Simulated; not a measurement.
This run works on a generated trial structure, not on a known crystal.

Input and command of a plane-wave DFT calculation:

```yaml
crystal:
  lattice:
    - [2.8545337733, 0.0, 0.0]
    - [0.0, 2.8545337733, 0.0]
    - [0.0, 0.0, 11.4379404728]
  atoms:
    - { symbol: Al, position: [0.0, 0.0, 0.8747384641] }
    - { symbol: Al, position: [0.0, 0.0, 0.1252615359] }
    - { symbol: Al, position: [0.0, 0.0, 0.3768958173] }
    - { symbol: Al, position: [0.0, 0.0, 0.6231041827] }
    - { symbol: Fe, position: [0.5, 0.5, 0.5], spin: 0.43 }
    - { symbol: Co, position: [0.5, 0.5, 0.0] }
    - { symbol: Co, position: [0.5, 0.5, 0.2486705952] }
    - { symbol: Co, position: [0.5, 0.5, 0.7513294048] }
basis:
  ecutwfc: 420
kpoints:
  mp_grid: { grid: [14, 14, 4] }
hamiltonian:
  xc: pbe
scf:
  occupations: { method: gaussian, width: 0.1 }
output:
  forces: true
  stress: true
  eigenvalues: true
  populations: true
  write_density: true
  write_potential: true
  elf: true
  volumetric_format: npy
magnetization:
  spin_polarized: true
relax:
  adjacent_minimum: "off"
  f_tol: 0.01
  max_steps: 80
  cell: { stress_tol: 0.05 }
```

```bash
dft run input.yaml --threads 1 --pin off --max-ram 2560MiB --backend cpu --events-out ev --progress --plain --runs-dir out
```

Processor: Arm Neoverse V2, 1 thread, on a host shared with other jobs.

Task: Estimate time, memory and problem size.

Result: About 7.5 min, peak memory 0.9 GiB. It solves 48 bands at 108 k points (after reduction by symmetry) with about 1819 plane waves (on the last cell), in 60 SCF iterations over 4 ionic steps.
